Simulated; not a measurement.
**Formation energy and levels of the vacancy V_Ca in CaO (Fm-3m)**

Aim: at which Fermi levels does V_Ca in CaO (Fm-3m) change its charge? The model is a cell of 64 host atoms with 1 Ca taken out.

Main program and level: unnamed code; place-levels on r2SCAN runs: charge-transition levels and formation energies with image-charge correction and potential alignment at the atomic sites; PAW set soft_1.

### 1. Set-up

The cell holds 63 atoms: 31 Ca and 32 O. Its edges and angles: a = 9.591 Å, b = 9.591 Å, c = 9.591 Å, α = 90.0°, β = 90.0°, γ = 90.0°. It derives from CaO (space group Fm-3m). Nearest the centre at fractional (0.500, 0.500, 0.500): O61 at 2.40 Å, O62 at 2.40 Å, O31 at 2.40 Å, O46 at 2.40 Å, O53 at 2.40 Å, O60 at 2.40 Å, Ca59 at 3.39 Å, Ca28 at 3.39 Å.

The host's dielectric constants go in as inputs: 3.85 for the electrons alone, 16.67 with the ions, computed on the host (DFPT, PBEsol, on the r2SCAN cell), and a cell off the functional's own equilibrium shifts the ionic part.

The cell's shortest repeat is 9.6 Å.

### 2. The runs of each charge state

Levels follow from differences of total energies between charge states, each relaxed by itself.

Each atom starts 0.05 Å or so off its site in a random direction: a symmetric start keeps its symmetry, and would miss off-centre moves and Jahn–Teller distortions. Forces are taken at one point at (¼, ¼, ¼). The cell holds 2 electrons more than the neutral one, with a uniform background that keeps it neutral on the whole.

The sampling was tested on the host first: at the k-points planned (1x1x1 shifted 0.25 0.25 0.25) its energy lies 0.000 eV an atom from the dense-mesh value, under the bound of 0.02 eV set for this test; that bounds the host's error, not the defect's.

One of the inputs; charge, spin and start change from state to state.

The input, qm2.relax/input.yaml:

```yaml
crystal:
  lattice:
    - [9.59076955, 0.0, 0.0]
    - [0.0, 9.59076955, 0.0]
    - [0.0, 0.0, 9.59076955]
  atoms:
    - { symbol: Ca, position: [0.0, 0.0, 0.0] }
    - { symbol: Ca, position: [0.0, 0.25, 0.25] }
[... 9 atom lines left out ...]
    - { symbol: Ca, position: [0.25, 0.25, 0.5] }
[... 6 atom lines left out ...]
    - { symbol: Ca, position: [0.25, 0.5, 0.25] }
[... 7 atom lines left out ...]
    - { symbol: Ca, position: [0.25, 0.5, 0.75] }
    - { symbol: Ca, position: [0.25, 0.75, 0.5] }
[... 2 atom lines left out ...]
    - { symbol: O, position: [0.25, 0.5, 0.5] }
[... 2 atom lines left out ...]
    - { symbol: Ca, position: [0.5, 0.25, 0.25] }
[... 7 atom lines left out ...]
    - { symbol: Ca, position: [0.5, 0.25, 0.75] }
[... 1 atom line left out ...]
    - { symbol: Ca, position: [0.75, 0.25, 0.5] }
[... 1 atom line left out ...]
    - { symbol: O, position: [0.5, 0.25, 0.5] }
[... 3 atom lines left out ...]
    - { symbol: Ca, position: [0.5, 0.75, 0.25] }
    - { symbol: Ca, position: [0.75, 0.5, 0.25] }
[... 1 atom line left out ...]
    - { symbol: O, position: [0.5, 0.5, 0.25] }
[... 2 atom lines left out ...]
    - { symbol: O, position: [0.75, 0.75, 0.25] }
    - { symbol: Ca, position: [0.5, 0.75, 0.75] }
    - { symbol: Ca, position: [0.75, 0.5, 0.75] }
    - { symbol: Ca, position: [0.75, 0.75, 0.5] }
    - { symbol: O, position: [0.5, 0.5, 0.75] }
    - { symbol: O, position: [0.5, 0.75, 0.5] }
    - { symbol: O, position: [0.75, 0.5, 0.5] }
    - { symbol: O, position: [0.75, 0.75, 0.75] }
  host:
    repeats: [2, 2, 2]
    atoms:
      - { symbol: Ca, position: [0.0, 0.0, 0.0] }
      - { symbol: Ca, position: [0.0, 0.5, 0.5] }
      # ... 6 more atoms of the perfect host
total_charge: -2
basis:
  ecutwfc: 500
  xc_grid: 2
hamiltonian:
  xc: r2scan
  pseudopotentials: { kind: paw, paw: { folder: soft_1 } }
kpoints:
  mp_grid: { grid: [1, 1, 1], shift: [0.25, 0.25, 0.25] }
scf:
  occupations: { method: fixed }
  max_iter: 100
output:
  forces: true
  charged_corrections:
    epsilon: 3.85
    static_epsilon: 16.67
    defect_position: [0.5, 0.5, 0.5]
relax:
  f_tol: 0.02
  max_steps: 80
  random_displacement: { amplitude: 0.05, seed: 8286 }
checkpoint:
  write: "../qm2.relax.run"
  compress: false
  write_wavefunctions: true
  write_every: 100000
```

Started as:

```bash
$ dft run input.yaml --threads 4 --pin off --max-ram 15073MiB --backend cpu --events-out ev --progress --plain --runs-dir out
```

The relaxed structure is kept and the sampling changed to a 2×2×2 shifted mesh.

The run of this state that the levels use, under r2SCAN:

The input, qm2.point/input.yaml:

```yaml
crystal:
  checkpoint: "../qm2.relax.run"
  host: checkpoint
total_charge: -2
basis:
  ecutwfc: 500
  xc_grid: 2
hamiltonian:
  xc: r2scan
  pseudopotentials: { kind: paw, paw: { folder: soft_1 } }
kpoints:
  mp_grid: { grid: [2, 2, 2], shift: [0.5, 0.5, 0.5] }
scf:
  occupations: { method: fermi_dirac, width: 0.01 }
  max_iter: 100
output:
  forces: true
  eigenvalues: true
  charged_corrections:
    epsilon: 3.85
    static_epsilon: 16.67
    defect_position: [0.5, 0.5, 0.5]
  eigenstates: { localisation: true }
  populations: true
checkpoint:
  read: "../qm2.relax.run"
  write: "../qm2.point.run"
  compress: false
  write_wavefunctions: false
  write_every: 100000
```

Relaxations under r2SCAN at one point at (¼, ¼, ¼); times on 4 threads of Arm Neoverse V2, shared host:

```csv
charge,moment (μB),occupations,outcome,steps,largest displacement against the far atoms (Å),time
−2,0,fixed,converged,4,0.16,1.7 min
−1,1,fixed,converged,7,0.16,8.7 min
0,0,fixed,not converged,-,-,2.1 min
0,0,fermi-dirac,converged,5,0.16,2.8 min
+1,1,fixed,converged,7,0.16,7.9 min
0,2,fixed,converged,4,0.16,4.3 min
```

Single points under r2SCAN at a 2×2×2 shifted mesh; times on 4 threads of Arm Neoverse V2, shared host:

```csv
charge,moment (μB),occupations,outcome,time
−2,0,fermi-dirac,converged,2.2 min
−1,1,fermi-dirac,converged,8.1 min
0,0,fermi-dirac,converged,3.1 min
+1,1,fermi-dirac,converged,7.5 min
0,2,fermi-dirac,converged,6.8 min
```

Distances (Å) from the ideal centre to the nearest atoms after relaxation with r2SCAN:

```csv
charge,moment (μB),1.,2.,3.,4.,5.,6.
−2,0,O 2.55,O 2.55,O 2.55,O 2.55,O 2.56,O 2.56
−1,1,O 2.55,O 2.55,O 2.55,O 2.56,O 2.56,O 2.56
0,0,O 2.55,O 2.55,O 2.55,O 2.56,O 2.56,O 2.56
0,2,O 2.55,O 2.55,O 2.55,O 2.55,O 2.56,O 2.56
+1,1,O 2.55,O 2.56,O 2.56,O 2.56,O 2.56,O 2.56
```

### 3. place-levels, r2SCAN

A charged cell interacts with its images and the background, and its potential has another zero than the host's. place-levels removes the first by a point-charge model, screened by the static dielectric constant since the ions have relaxed around the charge, and the second by comparing potentials at atoms far from the defect.

The host is a run of the defect-free crystal in the same cutoffs, grids and k-points, so that basis and sampling errors cancel in part in the differences. The host is run in a cell of 8 atoms on a matching mesh. Its band edges are searched through the zone by a band path, so the gap is smaller than, or equal to, that on the mesh. Chemical potentials are energies per atom of Ca (fcc), run with the same functional and cutoff.

The input, levels.point.yaml:

```yaml
host:
  run: host.point.run
states: [qm2.point.run, qm1_M1.point.run, q0.point.run, qp1_M1.point.run, q0_M2.point.run]
geometry_from:
  qm2.point.run: qm2.relax.run
  qm1_M1.point.run: qm1_M1.relax.run
  q0.point.run: q0.relax_smeared.run
  qp1_M1.point.run: qp1_M1.relax.run
  q0_M2.point.run: q0_M2.relax.run
chemical_potentials:
  Ca:
    energy: -1821.671293
    dataset: <sha256 of the dataset>
epsilon: 3.85
static_epsilon: 16.67
vertical:
  - { from: qm2.point.run, to: qm2.point_neutral.run }
  - { from: qm1_M1.point.run, to: qm1_M1.point_neutral.run }
  - { from: qp1_M1.point.run, to: qp1_M1.point_neutral.run }
```

Started as:

```bash
$ dft place-levels levels.point.yaml -- --threads 4 --pin off --max-ram 15073MiB
```

Numbers of over 12 decimals in the logs are rounded to 6 here.

The program printed:

```text
[... repeated set-up lines and file paths are left out, and long positions are rounded to six places ...]
(+1/0) 0.000 eV above the valence edge (-0.299 eV without the band-filling correction), 4.197 eV under the conduction edge
(0/-1) 0.163 eV above the valence edge, 4.034 eV under the conduction edge
(-1/-2) 0.499 eV above the valence edge, 3.698 eV under the conduction edge
formation energy of charge +1: +9.136 eV with the Fermi level at the valence edge
formation energy of charge 0: +9.136 eV with the Fermi level at the valence edge
formation energy of charge -1: +9.299 eV with the Fermi level at the valence edge
formation energy of charge -2: +9.799 eV with the Fermi level at the valence edge
vertical -2 to 0: no energy, since no alignment is typed
  the change from vertical[0].from (qm2.point.run) to vertical[0].to (qm2.point_neutral.run): by its potential at epsilon 3.85 it stands at 0.500 0.500 0.499, with an rms radius of about 4.4 Å (2.6 2.6 2.6 Å across the planes of the cell's vectors); [...]
vertical -1 to 0: no energy, since no alignment is typed
  the change from vertical[1].from (qm1_M1.point.run) to vertical[1].to (qm1_M1.point_neutral.run): by its spins about the atoms it stands at 0.500 0.499 0.501, with an rms radius of about 3.1 Å (1.8 1.8 1.8 Å across the planes of the cell's vectors); [...]
vertical +1 to 0: no energy, since no alignment is typed
  the change from vertical[2].from (qp1_M1.point.run) to vertical[2].to (qp1_M1.point_neutral.run): by its potential at epsilon 3.85 it stands at 0.500 0.500 0.500, with an rms radius of about 4.7 Å (2.7 2.7 2.7 Å across the planes of the cell's vectors); [...]
  edges by r2scan, gap 4.197 eV; the host is sampled to repeats of 27.13 Å
  the defect's cells are sampled to repeats of 27.13 Å, like sampling
  charge +1: -74787.3580 eV with its correction of -0.280 eV, at epsilon 16.67, aligned at sites: -0.4077 eV, mean over 37 atomic sites at or beyond 4.80 Å from the defect at [0.5000, 0.5000, 0.5000], with +0.000000 for the charge's moments and without [...]
  states[3] (qp1_M1.point.run): levels filled in part (TS 0.014 eV): its energy is of no whole electron's
  charge 0: +0.000 eV for its dipole among its images, +0.000 omitted
  charge -1: -74772.6204 eV with its correction of +0.432 eV, at epsilon 16.67, aligned at sites: -0.3045 eV, mean over 37 atomic sites at or beyond 4.80 Å from the defect at [0.5000, 0.5000, 0.5000], with +0.000000 for the charge's moments and without [...]
  states[1] (qm1_M1.point.run): levels filled in part (TS 0.014 eV): its energy is of no whole electron's
  charge -2: -74764.6842 eV with its correction of +1.098 eV, at epsilon 16.67, aligned at sites: -0.2937 eV, mean over 37 atomic sites at or beyond 4.80 Å from the defect at [0.5000, 0.5000, 0.5000], with +0.000000 for the charge's moments and without [...]
  charge 0: states[2] (q0.point.run) stands 0.301 eV higher, with a moment of 0.00 μB against 2.00
  states[2] (q0.point.run): levels filled in part (TS 0.028 eV): its energy is of no whole electron's
  of states[3] (qp1_M1.point.run): it parts from the run at its places by a charge that spreads by about 2.7 Å along one vector (1.7 Å or more is wide), by its potential at epsilon 3.85, taken for that of held ions (one typed too small widens it), where the [...]
  of states[4] (q0_M2.point.run): stability_check_not_made
  of states[1] (qm1_M1.point.run): it parts from the run at its places by a charge that spreads by about 1.8 Å along one vector (1.7 Å or more is wide), by the spins about the atoms, where the cell does not tell a trapped carrier from a band state. [...]
  of states[0] (qm2.point.run): it parts from the run at its places by a charge that spreads by about 2.6 Å along one vector (1.7 Å or more is wide), by its potential at epsilon 3.85, taken for that of held ions (one typed too small widens it), where the cell [...]
  of vertical[0].from (qm2.point.run): it parts from the run at its places by a charge that spreads by about 2.6 Å along one vector (1.7 Å or more is wide), by its potential at epsilon 3.85, taken for that of held ions (one typed too small widens it), where [...]
  vertical[0].to (qm2.point_neutral.run): levels filled in part (TS 0.028 eV): its energy is of no whole electron's
  vertical[1].from (qm1_M1.point.run): levels filled in part (TS 0.014 eV): its energy is of no whole electron's
  of vertical[1].from (qm1_M1.point.run): stability_check_not_made; [...]
  vertical[1].to (qm1_M1.point_neutral.run): levels filled in part (TS 0.028 eV): its energy is of no whole electron's
  vertical[2].from (qp1_M1.point.run): levels filled in part (TS 0.014 eV): its energy is of no whole electron's
  of vertical[2].from (qp1_M1.point.run): stability_check_not_made; [...]
  vertical[2].to (qp1_M1.point_neutral.run): levels filled in part (TS 0.028 eV): its energy is of no whole electron's
```

Elapsed: 0.48 s, on 4 threads of Arm Neoverse V2, shared host.

Levels between the charges placed, in eV above the valence top:

```csv
,gap (eV),(+1/0),(0/−1),(−1/−2)
r2SCAN,4.20,0.00,0.16,0.50
```

Corrections by state:

```csv
charge,moment (μB),image terms and alignment (eV),band filling (eV),ε used,"over the lowest of its charge, as the program ranks them, band filling apart (eV)"
+1,1.0,-0.280,-0.299,16.67,0.000
0,2.0,0.000,-,-,0.000
−1,1.0,0.432,-,16.67,0.000
−2,0.0,1.098,-,16.67,0.000
0,0.0,0.000,-,-,0.301
```

The charged structures listed were also run neutral, and place-levels reads from each pair, by the potential or the spins, how wide the charge is by which they differ; that can be the carrier of either run.

```csv
charge,rms radius (Å),spread where it is widest against the cell (Å),wide from (Å),reading
+1,4.7,2.75,1.66,wide
−1,3.1,1.82,1.66,wide
−2,4.4,2.56,1.66,wide
```

The neutral runs of these pairs need not share the spin of the lowest neutral state, and very wide values only mean spread over the cell.

From the program's caveats on the states, each cut to its opening words:

- charge +1 (1 μB): it parts from the run at its places by a charge that spreads by about 2.7 Å along one vector (1.7 Å or more is wide), by its potential at epsilon 3.85, taken [...]
- charge +1 (1 μB): a band-filling correction moves a carrier to the host's band edge, which changes its energy by -0.299 eV
- charge +1 (1 μB), 0 (2 μB), −1 (1 μB): flagged: stability check not made
- charge −1 (1 μB): it parts from the run at its places by a charge that spreads by about 1.8 Å along one vector (1.7 Å or more is wide), by the spins about the atoms, where the [...]
- charge −2: it parts from the run at its places by a charge that spreads by about 2.6 Å along one vector (1.7 Å or more is wide), by its potential at epsilon 3.85, taken [...]

The host's formation energy from the elements is -3.217 eV per atom; it sets how far the chemical potentials can move.

Limit set by the element alone; other compounds of these elements are not counted. Chemical potentials from the elements' reference states: Ca 0.00 eV, O -6.43 eV. Formation energy by charge state (Ca-rich; gap 4.20 eV):

```csv
charge,at valence top (eV),at conduction bottom (eV),correction included (eV)
+1,9.14,13.33,-0.58
0,9.14,9.14,0.00
−1,9.30,5.10,0.43
−2,9.80,1.40,1.10
```

(Fermi level (eV), lowest formation energy (eV)): (0.00, 9.14), (0.38, 8.92), (0.76, 8.27), (1.14, 7.51), (1.53, 6.75), (1.91, 5.99), (2.29, 5.22), (2.67, 4.45), (3.05, 3.69), (3.43, 2.93), (3.82, 2.17), (4.20, 1.40)

Limit set by the element alone; other compounds of these elements are not counted. Chemical potentials from the elements' reference states: O 0.00 eV, Ca -6.43 eV. Formation energy by charge state (O-rich; gap 4.20 eV):

```csv
charge,at valence top (eV),at conduction bottom (eV),correction included (eV)
+1,2.70,6.90,-0.58
0,2.70,2.70,0.00
−1,2.87,-1.33,0.43
−2,3.36,-5.03,1.10
```

| Fermi level (eV) | lowest formation energy (eV) |
| --- | --- |
| 0.00 | 2.70 |
| 0.38 | 2.48 |
| 0.76 | 1.84 |
| 1.14 | 1.08 |
| 1.53 | 0.31 |
| 1.91 | -0.45 |
| 2.29 | -1.22 |
| 2.67 | -1.98 |
| 3.05 | -2.74 |
| 3.43 | -3.50 |
| 3.82 | -4.27 |
| 4.20 | -5.03 |

### 4. Results

| Property | Result |
| --- | --- |
| gap of the host | 4.20 eV (r2SCAN) |
| level (plus 1/0) | 0.00 eV above the valence top (-0.30 eV above the valence top without the band-filling term) |
| level (0/minus 1) | 0.16 eV above the valence top |
| level (minus 1/minus 2) | 0.50 eV above the valence top |
| lowest of the charges placed, just above the valence top (0.02 eV) | 0 |
| lowest of the charges placed, just below the conduction bottom (0.02 eV) | −2 |
| lowest formation energy at mid-gap of the charges run, Ca-rich | 5.60 eV |
| lowest formation energy at mid-gap of the charges run, O-rich | -0.83 eV |

In words: Of the charges placed (−2, −1, 0 and +1), the lowest changes at 0.16 eV (0/−1) and 0.50 eV (−1/−2) above the valence top, in a gap of 4.20 eV. (0/−1) and (−1/−2) lie nearer to a band edge than the share of the finite-size correction in them (0.43 and 0.67 eV), and that correction holds for a localised charge alone. Charges below −2 were not placed, so these runs say nothing of levels that involve them. States placed: +1 at 1 μB; 0 at 2 μB and 0 μB; −1 at 1 μB; −2 at 0 μB. Other spin states or structures, where not listed, weren't placed. The program finds carriers beyond a band edge of the host and adds a band-filling term at charge +1 (-0.30 eV); steps to such a charge show no bound level, and a defect level inside a band would be read the same way. What this leaves open: r2SCAN makes the gap too small and tends to spread out bound carriers; where a gas molecule sets a chemical potential or the host's formation energy, its binding is uncorrected.

[Logs are printed without paths, hosts, clocks, repeated set-up lines and the standing remarks that a program may print on its own settings, such as how far it seeks lower states.]

[Hosts, paths, dates, database ids (printed as entryN), source tags and the programs' standing remarks are cut or masked in the printed files.]

[Where a table of states has a column of steps, it counts the stored structures, which are thinned; the runs took as many ionic steps or more.]

[A defect's name tells the site on which it was built; relaxed atoms can leave that site.]

[For some hosts the program warned that the k-mesh of the response run may be too coarse for force constants and the static dielectric constant; such warnings are not shown here.]
